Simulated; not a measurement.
# YP (WC type): equation of state

An exercise on one series of results from a longer session: the logs are not shown, and one member is left open.

Program: an electronic-structure code. Level of theory: DFT r²SCAN, scalar-relativistic, plane waves, PAW. These are calculated values, not measurements.

### The structure to begin with

It takes space group P-6m2 (No. 187, hexagonal). Conventional cell: a = 3.911 Å, b = 3.911 Å, c = 3.572 Å, α = 90.00°, β = 90.00°, γ = 120.00°. Around Y (site symmetry -6m2) lie 6 P at 2.88 Å. P (site symmetry -6m2) has 6 Y at 2.88 Å in its first shell of neighbours.

Structure file:

```xyz
2
Lattice="3.9110 0.0000 0.0000 -1.9555 3.3870 0.0000 0.0000 0.0000 3.5718" Properties=species:S:1:pos:R:3 pbc="T T T"
Y     0.0000    0.0000    0.0000
P     1.9555    1.1290    1.7859
```

This cell comes from an earlier session at r²SCAN: 23.657 Å³/atom at -0.10 GPa, on a 10×10×10 mesh.

Volume factors to run: 0.980, 1.020, 0.960, 1.040, 1.070.

Set-up of the first run:

input.yaml reads:

```yaml
crystal:
  lattice:
    - [3.8847306493, 0.0, 0.0]
    - [-1.9423653247, 3.3642754292, 0.0]
    - [0.0, 0.0, 3.5478687516]
  atoms:
    - { symbol: "Y", position: [0.0, 0.0, 0.0] }
    - { symbol: P, position: [0.6666666667, 0.3333333333, 0.5] }
basis:
  ecutwfc: 500
  ecutrho_ratio: 4
kpoints:
  mp_grid: { grid: [10, 10, 10] }
hamiltonian:
  xc: r2scan
scf:
  occupations: { method: gaussian, width: 0.05 }
output:
  forces: true
  stress: true
  eigenvalues: true
relax:
  f_tol: 0.01
  max_steps: 40
  cell: { stress_tol: 0.1, fix: [volume] }
```

Command:

```bash
> dft run input.yaml --threads 2 --pin off --max-ram 2662MiB --backend cpu --events-out ev --progress --plain --runs-dir out
```

Steps of the session up to this table: Volume × 0.980; Volume × 1.020; Volume × 0.960; Scaling the volume by 1.040; Scaling the volume by 1.070.

One of the session's tables, all rows but one given; the rest of the session is left out.

It belongs to the step «The fit». 

| volume (Å³/atom) | energy (meV/atom) | pressure (GPa) |
| --- | --- | --- |
| 22.711 | 9.88 | 3.57 |
| 23.184 | 2.23 | 1.64 |
| 23.657 | 0.00 | -0.10 |
| 24.130 | 2.68 | -1.68 |
| 24.604 | ? | ? |
| 25.313 | 27.86 | -5.00 |

Q: Estimate the row for volume (Å³/atom) = 24.604 from the others.

Worked estimate for «energy (meV/atom)». A straight line through the neighbours (24.130, 2.68) and (25.313, 27.86) gives 2.68 + (27.86 − 2.68) × (24.604 − 24.130) / (25.313 − 24.130) = 12.77; a parabola fitted to 3 rows on both sides gives 9.60.

**Answer.** energy (meV/atom): 9.81; pressure (GPa): -3.11. In «energy (meV/atom)» the line misses by +2.96 and the parabola by -0.21.

Wall time of the runs with 2 atoms in the input, where recorded: r2SCAN fixed-volume relaxation (5 runs), 26 to 32 s each; r2SCAN single point, 31 s. They ran on 2 threads of Arm Neoverse V2. The times give a sense of scale, and aren't a controlled comparison. The hosts were shared, so the times are rough. The program was a development build.
